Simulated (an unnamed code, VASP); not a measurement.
# CsH in two plane-wave programs, part 2 of 2

Wanted: the spread between two codes on one cell, functional and k mesh. The cell is generated by rule, not measured, and may not be a known phase. The cell is taken from a series of runs on this material, whose earlier steps may have relaxed, scaled, displaced or heated it; both programs get it as it stands.

VASP 6.6.1 and the unnamed code.

So far: The structure; VASP: zone-centre phonons, PBE.

The structure was built from a prototype and need not be the compound's stable phase.

## 3. The unnamed code: zone-centre phonons, PBE

Level of this step: the unnamed code beside VASP: Kohn-Sham DFT, plane waves, PBE (unnamed code).

The unnamed code runs on its default PAW (the set named soft_2) files.

The same cell, functional and mesh now go to the unnamed code, which takes its cutoff from its data sets.

File input.yaml:

```yaml
crystal:
  lattice:
    - [0.0, 3.5000870013, 3.5000870013]
    - [3.5000870013, 0.0, 3.5000870013]
    - [3.5000870013, 3.5000870013, 0.0]
  atoms:
    - { symbol: Cs, position: [0.0, 0.0, 0.0] }
    - { symbol: H, position: [0.25, 0.25, 0.25] }
kpoints:
  mp_grid: { grid: [8, 8, 8] }
hamiltonian:
  xc: pbe
scf:
  occupations: { method: fixed }
output:
  eigenvalues: true
phonons:
  method: dfpt
  qmesh: [4, 4, 4]
  temperatures: { t_max: 1000, t_step: 50 }
  qpath:
    path:
      - [[0.0, 0.0, 0.0], [-0.5, -0.5, 0.0], [-0.375, -0.375, 0.25]]
      - [[-0.375, 0.0, 0.375], [0.0, 0.0, 0.0], [0.0, 0.0, 0.5], [-0.5, -0.25, 0.25], [-0.5, -0.5, 0.0]]
    npoints: 10
  non_analytic_term:
    high_frequency_dielectric_tensor: [[2.5049, 0.0, 0.0], [0.0, 2.5049, 0.0], [0.0, 0.0, 2.5049]]
    born_effective_charges:
      - { species: Cs, tensor: [[1.003, 0.0, 0.0], [0.0, 1.003, 0.0], [0.0, 0.0, 1.003]] }
      - { species: H, tensor: [[-1.003, 0.0, 0.0], [0.0, -1.003, 0.0], [0.0, 0.0, -1.003]] }
    source: "zone-centre run at this cell"
```

On the command line:

```sh
$ dft run input.yaml --threads 4 --pin off --max-ram 7168MiB --backend cpu --events-out ev --progress --plain --runs-dir out
```

Numbers of over 12 decimals in the logs are rounded to 6 here.

What it wrote:

```text
Warning: phonons: the dynamical matrix that this run interpolates holds no multipole term above the dipole-dipole one, and a site of this crystal is no centre of inversion, so its interpolated transverse optical and acoustic branches and sound speeds can stay off near Gamma, and the density of states and the thermodynamics with them. What a run solves at a wave vector of phonons.qpoints, Gamma apart, where the deck admits one, is free of this, and under fd what a larger phonons.supercell samples
Engine: dft, aarch64-unknown-linux-gnu
Pseudopotentials: kind: paw
Pseudopotential: Cs, paw, valence charge 9, recommended cutoff 420 eV (normal), Cs.paw
Pseudopotential: H, paw, valence charge 1, recommended cutoff 420 eV (normal), H.paw
Functional definition: PBE
  parameter kappa = 0.804
  parameter beta = 0.066725
  exchange = pbe_x(kappa = kappa, mu = beta*pi^2/3)
  correlation = pbe_c(beta = beta)
Crystal: 2 atoms, lattice volume = 85.756 Å³
Basis set: ecut = 420 eV, 1687 PW (Γ), exchange–correlation on 72×72×72 points (8 copies of the dense FFT grid, shifted against one another)
Bands: 9, of which v1, the nominal top of the filled ones, is band 5 counted from 1 (4 counted from 0)
Symmetry: 24 space group operations
k-points: 29 of 512 (time reversal used)
Non-local potential: Cs, projectors of the file, l = 0: 3, l = 1: 2, l = 2: 2, l = 3: 2
Non-local potential: H, projectors of the file, l = 0: 2, l = 1: 1
PAW form: soft (Blöchl's): semilocal exchange-correlation on the pseudo side does not see the compensation charge
PAW one-centre angular grid: Cs, 194 points (default); XC on 64 Gauss nodes
PAW one-centre angular grid: H, 110 points (default); XC on 64 Gauss nodes
Initial density: superposition of atomic densities (neutral atoms: chi_scale 0, normalization atom), corrected by the library's trained network
Initial wavefunctions: pseudopotential atomic-orbital guess
Functional: x = pbe(κ = 0.804, μ = 0.219515), c = pbe(β = 0.066725)
SCF iter   1: F=—  HF=-5686.847159 eV  |F-HF|=—  |Δ(HF+E_count)|=         —  Δρ=1.07e-3  dr2=1.69e-3  ethr=1.77e-3  ⟨swp⟩=4.5  Hψ=1682  notcnv=0  defer=51
preconditioner: auto → none  [insulator: Δε(μ)=2.881 eV  Ē_g=11.055 eV  n_scr=14 (ndim 8)  ℏωp=11.3 eV  f_vac=0.161  ε∞_Penn≈2.1]
SCF iter   2: F=—  HF=-5686.848031 eV  |F-HF|=—  |Δ(HF+E_count)|=   8.73e-4  Δρ=4.70e-4  dr2=2.04e-4  ethr=1.69e-5  ⟨swp⟩=2.8  Hψ=673  notcnv=0  defer=51
SCF iter   3: F=—  HF=-5686.848367 eV  |F-HF|=—  |Δ(HF+E_count)|=   3.35e-4  Δρ=1.40e-4  dr2=2.16e-5  ethr=2.04e-6  ⟨swp⟩=2.8  Hψ=436  notcnv=0  defer=51
SCF iter   4: F=—  HF=-5686.848422 eV  |F-HF|=—  |Δ(HF+E_count)|=   5.53e-5  Δρ=2.28e-5  dr2=3.08e-7  ethr=2.16e-7  ⟨swp⟩=2.1  Hψ=443  notcnv=0  defer=51
SCF iter   5: F=—  HF=-5686.848422 eV  |F-HF|=—  |Δ(HF+E_count)|=   4.05e-7  Δρ=6.07e-6  dr2=4.90e-8  ethr=3.08e-9  ⟨swp⟩=2.1  Hψ=389  notcnv=0  defer=10
SCF iter   6: F=—  HF=-5686.848422 eV  |F-HF|=—  |Δ(HF+E_count)|=   8.90e-8  Δρ=3.89e-7  dr2=8.57e-11  ethr=4.90e-10  ⟨swp⟩=2.1  Hψ=379  notcnv=0  defer=10
SCF iter   7: F=-5686.848422 eV  HF=-5686.848422 eV  |F-HF|=2.46e-11  |Δ(HF+E_count)|=  4.61e-10  Δρ=6.99e-8  dr2=3.29e-12  ethr=1.00e-12  ⟨swp⟩=8.9  Hψ=1800  notcnv=0
SCF 1 converged in 7 iterations: F = -5686.848422 eV  dr2 = 3.29e-12
  greatest PAW one-centre occupation: 0.927 electrons in one spin orbital (limit 2), on the Cs atom at site 0 (counted from 0), in its partial waves of l = 0
NSCF: frozen V_eff on 29 k-points
NSCF: frozen V_eff on 59 k-points
DFPT response loops at q = (0, 0, 0) (fractional): preconditioner auto → none (the input reference at scf.mixing.eps_inf says where Resta's filter doesn't serve); β = 0.50; Broyden in place of MSR1
NSCF: frozen V_eff on 576 k-points
DFPT response loops at q = (0, 0, 0.25) (fractional): mixed as the last ones told, above
NSCF: frozen V_eff on 300 k-points
DFPT response loops at q = (0, 0, -0.5) (fractional): mixed as the last ones told, above
NSCF: frozen V_eff on 328 k-points
DFPT response loops at q = (0, 0.25, 0.25) (fractional): mixed as the last ones told, above
NSCF: frozen V_eff on 1024 k-points
DFPT response loops at q = (0, 0.25, -0.5) (fractional): mixed as the last ones told, above
NSCF: frozen V_eff on 576 k-points
DFPT response loops at q = (0, 0.25, -0.25) (fractional): mixed as the last ones told, above
NSCF: frozen V_eff on 190 k-points
DFPT response loops at q = (0, -0.5, -0.5) (fractional): mixed as the last ones told, above
NSCF: frozen V_eff on 328 k-points
DFPT response loops at q = (0.25, -0.5, -0.25) (fractional): mixed as the last ones told, above
SCF converged after 7 iterations
Free energy (F): -5686.848422 eV
Harris-Foulkes:  -5686.848422 eV  (|F-HF|=2.46e-11)
Internal energy: -5686.848422 eV  (E = F + TS)
E sigma→0 (E₀):  -5686.848422 eV
Fermi energy:    1.399468 eV
--- Per-component energies (eV) ---
  E_band       = -76.462028
  E_kinetic    = 155.157110
  E_local      = -339.200689  (includes V_loc(G=0)·N_el)
  E_nonlocal   = 31.431132
  E_hartree    = 117.675241
  E_xc         = -183.253097
  E_vxc        = -137.949620  (∫ρ·V_xc dr)
  E_paw        = -5067.129273  (= ΣΔE_a)
  E_vpaw       = -21.249358  (= ΣTr[D̂ρ^β])
  E_aug_tail   = -0.001075  (compensation charges beyond the density's cutoff)
  E_ewald      = -401.527772
  E_smearing   = -0.000000  (= −TS)
  E_closure    = -0.000000  (closes the sum)
  Σ components = -5686.848422   (vs F -5686.848422, Δ=0.00e0)
--- Band table (eV; the first three rows and the last of 29) ---
  k-point 0: bands = ["-19.7224", "-6.4012", "-6.4012", "-6.4012", "0.3443", "5.5513", "6.4736", "6.4736", "6.4736"]
  k-point 1: bands = ["-19.7187", "-6.4630", "-6.4082", "-6.4082", "0.4823", "5.0941", "6.5703", "6.5703", "7.1382"]
  k-point 2: bands = ["-19.7099", "-6.6049", "-6.4249", "-6.4249", "0.7871", "4.7540", "6.6414", "6.6414", "7.7998"]
  k-point 28: bands = ["-19.6889", "-6.6847", "-6.6305", "-6.5333", "1.3995", "4.9380", "5.6546", "6.5249", "9.1523"]
--- Phonons (Γ-DFPT): 2 representative perturbations + reference (Σ response iterations 8) ---
  ASR residual: 3.898e-5 → 0.000e0 eV/Å²; symmetrization residual: 5.315e-8 eV/Å²
  ASR residual per site (eV/Å²): 3.00e-5 3.90e-5
  Γ frequencies (cm⁻¹): 0.00 0.00 0.00 454.89 454.89 454.89
--- Phonons (arbitrary-q DFPT): 8 irreducible q on the 4×4×4 mesh ---
  q = [0.0000, 0.0000, 0.0000] (star 1, of the zone-centre solve; hermiticity 1.40e-7, symmetrization 1.14e-12): -0.00 0.00 0.00 454.89 454.89 454.89
  q = [0.0000, 0.0000, 0.2500] (star 8, 2 solved perturbations on 288 of 512 k-point pairs; hermiticity 2.89e-7, symmetrization 3.72e-13): 13.95 13.95 41.36 450.45 450.45 638.11
  q = [0.0000, 0.0000, -0.5000] (star 4, 2 solved perturbations on 150 of 512 k-point pairs; hermiticity 2.16e-7, symmetrization 3.87e-13): 19.85 19.85 63.67 446.51 446.51 611.66
  q = [0.0000, 0.2500, 0.2500] (star 6, 4 solved perturbations in 528 linear systems a pass and spin channel, the states on 164 of 512 k-point pairs; hermiticity 2.13e-7, symmetrization 5.22e-14): 24.25 24.25 38.56 446.97 446.97 648.73
  q = [0.0000, 0.2500, -0.5000] (star 24, 4 solved perturbations in 1600 linear systems a pass and spin channel, the states on 512 of 512 k-point pairs; hermiticity 2.80e-7, symmetrization 6.14e-14): 29.19 40.26 56.48 441.89 471.23 605.43
  q = [0.0000, 0.2500, -0.2500] (star 12, 4 solved perturbations in 904 linear systems a pass and spin channel, the states on 288 of 512 k-point pairs; hermiticity 1.82e-7, symmetrization 6.05e-14): 21.52 40.62 52.13 445.20 480.76 599.75
  q = [0.0000, -0.5000, -0.5000] (star 3, 4 solved perturbations in 308 linear systems a pass and spin channel, the states on 95 of 512 k-point pairs; hermiticity 2.62e-7, symmetrization 4.24e-14): 36.00 36.00 59.07 437.20 437.20 633.47
  q = [0.2500, -0.5000, -0.2500] (star 6, 4 solved perturbations in 502 linear systems a pass and spin channel, the states on 164 of 512 k-point pairs; hermiticity 1.25e-7, symmetrization 9.16e-13): 44.17 47.98 50.96 437.38 500.55 579.85
  sum rule: each row above includes the acoustic sum rule's correction from the zone centre's row sums; it moved no ω² by more than (3.24 cm⁻¹)²
  mesh force constants: q→R imaginary residual 1.22e-18; ASR residual 3.898e-5 → 0.000e0 eV/Å²; symmetrization residual 7.772e-16 eV/Å²
  interpolated dispersion: 63 rows × 6 modes
  density of states and harmonic sums: on the 16×16×16 q-mesh, interpolated from the force constants of a 4×4×4 supercell (with the dipole–dipole term of supplied tensors)
  largest difference from the sums on the solved wave vectors: F 1.45e-2 eV, S 1.85e-5 and C_V 3.97e-6 eV/K
  zero-point energy: 0.101441 eV/cell   skipped modes (ω ≤ 0): 3   left out of the sums: 1.22e-4 of the cell's modes: C_V's classical limit lies that fraction below 3 k_B per atom; for a crystal, a wire or a layer, F and S can be off by more, and a phonons.interpolated_qmesh denser along its periods is the remedy for the sampling
```

Run time: 6.2 min. Hardware: 4 threads of Arm Neoverse N1, overloaded host; peak memory 1.2 GiB.

The column dr2 measures how far the density is from self-consistency, as an energy; F and HF (Harris–Foulkes) agree once it is small.

## 4. Comparison

Known differences besides the potentials themselves: fixed occupations in the unnamed code, narrow Gaussian smearing in VASP; VASP's run holds the zone centre alone; the cutoff is 420 eV in the unnamed code and 500 eV in VASP. Total energies have different zeros and are not compared.

Compared:

| quantity | unnamed code | VASP | difference |
| --- | --- | --- | --- |
| optical mode 1 to 3 (cm⁻¹) | 454.9 | 460.9 | -1.31 % |

Modes are paired by rising frequency, not by their patterns, so a pair may set unlike modes beside each other; they are those without the splitting of longitudinal modes.

## 5. What came out

| Quantity | Value |
| --- | --- |
| r.m.s. difference of the optical zone-centre modes, each program's sorted by frequency (zone-centre phonons, PBE) | 6.0 cm⁻¹ |
| difference in optical mode 1 to 3 (zone-centre phonons, PBE) | -1.3 % |

In words: The r.m.s. difference of the optical zone-centre modes, each program's sorted by frequency is 6.0 cm⁻¹ (zone-centre phonons, PBE). Among the rows given in per cent, the largest difference of the zone-centre phonons, PBE pair is in optical mode 1 to 3, -1.3 %. Such differences can come from data sets, numerical settings and the points named under the comparisons, not from the functional's error against experiment.

[Lines on the potential files, build, host, timing and source positions are cut from VASP's logs without a mark.]

[Logs are printed without paths, hosts, clocks, repeated set-up lines and the standing remarks that a program may print on its own settings, such as how far it seeks lower states.]

[Hosts, paths, dates, database ids (printed as entryN), source tags and the programs' standing remarks are cut or masked in the printed files.]

[VASP runs that did not converge can be left out without a line of their own.]
